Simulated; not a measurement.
## ZnPt3: rattling a relaxed structure

The cell was reached from a generator's guess, though it ends in a space group that the part of the Crystallography Open Database at hand lists for this formula.

These are results of DFT PBE, scalar-relativistic, plane waves, PAW, not measurements. Plane waves to 420 eV, a k mesh through Γ of 10×10×10 on the computed 4-atom cell and Gaussian smearing (0.10 eV); no spin polarisation.

The cell below (4 atoms, space group Pm-3m (No. 221)) is relaxed within its symmetry.

```cif
data_structure
_symmetry_space_group_name_H-M 'P 1'
_symmetry_Int_Tables_number 1
_cell_length_a 3.9293
_cell_length_b 3.9293
_cell_length_c 3.9293
_cell_angle_alpha 90.000
_cell_angle_beta 90.000
_cell_angle_gamma 90.000
_cell_volume 60.67
loop_
_atom_site_label
_atom_site_type_symbol
_atom_site_fract_x
_atom_site_fract_y
_atom_site_fract_z
_atom_site_occupancy
Zn1 Zn 0.00000 0.00000 0.00000 1
Pt1 Pt 0.50000 0.50000 0.00000 1
Pt2 Pt 0.50000 0.00000 0.50000 1
Pt3 Pt 0.00000 0.50000 0.50000 1
```

For the test a repeat of it with 8 atoms (edges 3.93, 3.93, 7.86 Å) was strained at random (σ = 1.5 % a component), the atoms were moved at random (σ = 0.10 Å), and all was relaxed again on a coarse 6×6×4 mesh (in the run’s order of axes) with 0.20 eV smearing, with no symmetry imposed.

These runs have no spin–orbit coupling, which can matter for Pt.

Question: Is the structure stable against such a distortion?

Answer: It returns, within 1 meV/atom of the unmoved cell on that mesh and with the same symmetry when read at 0.1 Å (P4/mmm at 0.01 Å, so small strains and shifts remain). No instability shows in this cell; modes of other wave vectors, which need another repeat, aren't tested.

Wall-clock times, where recorded: PBE single point (8 atoms), 10 s; PBE cell relaxation (2 runs, 4 to 8 atoms), 22 s to 4.3 min each. They ran on one thread of Intel Xeon Platinum 8488C (Sapphire Rapids). Launch command: `dft run input.yaml --threads 1 --pin off --max-ram 2560MiB --backend cpu --events-out ev --progress --plain --runs-dir out`. This isn't a like-for-like benchmark. The hosts were shared, and the program was a development build.
